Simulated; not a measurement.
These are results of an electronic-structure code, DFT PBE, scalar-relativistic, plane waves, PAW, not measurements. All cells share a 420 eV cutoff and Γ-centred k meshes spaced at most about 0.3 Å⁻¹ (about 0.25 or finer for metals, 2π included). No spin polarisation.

These are static total energies at zero pressure.

Two forms of GaSe₂ were relaxed alike.

A.

```
CELL_PARAMETERS angstrom
3.58429 0.00000 0.00000
-1.79215 3.10409 0.00000
0.00000 0.00000 10.41667
ATOMIC_POSITIONS crystal
Ga 0.00000 0.00000 0.00000
Se 0.33333 0.66667 0.15397
Se 0.33333 0.66667 0.84603
```

B.

```
CELL_PARAMETERS angstrom
3.50333 0.00000 0.00000
-1.75166 3.03397 0.00000
0.00000 0.00000 7.46624
ATOMIC_POSITIONS crystal
Ga 0.00000 0.00000 0.00000
Se 0.33333 0.66667 0.21671
Se 0.66667 0.33333 0.78329
```

Question: Which would you expect to be lower, and how large is the difference?

Answer: B is lower, by 184 meV/atom. A has space group P-6m2 (No. 187), 38.6 Å³/atom and no gap on its mesh; B has space group P-3m1 (No. 164), 26.5 Å³/atom and no gap. In A, Ga has 6 Se at 2.62 Å; Se is surrounded by 3 Ga at 2.62 Å. In B, around Ga lie 6 Se at 2.59 Å; Se has 3 Ga at 2.59 Å. Both come from invented guesses.

Weakly bound directions are ill-defined at this level, which has no dispersion term (P-6m2, P-3m1), and this can change margins and order among such cells. In P-6m2, P-3m1 an odd number of electrons in the primitive cell allows no gap without spin; a larger cell or a magnetic state could open one. Cells relaxed within their symmetry can be saddle points.
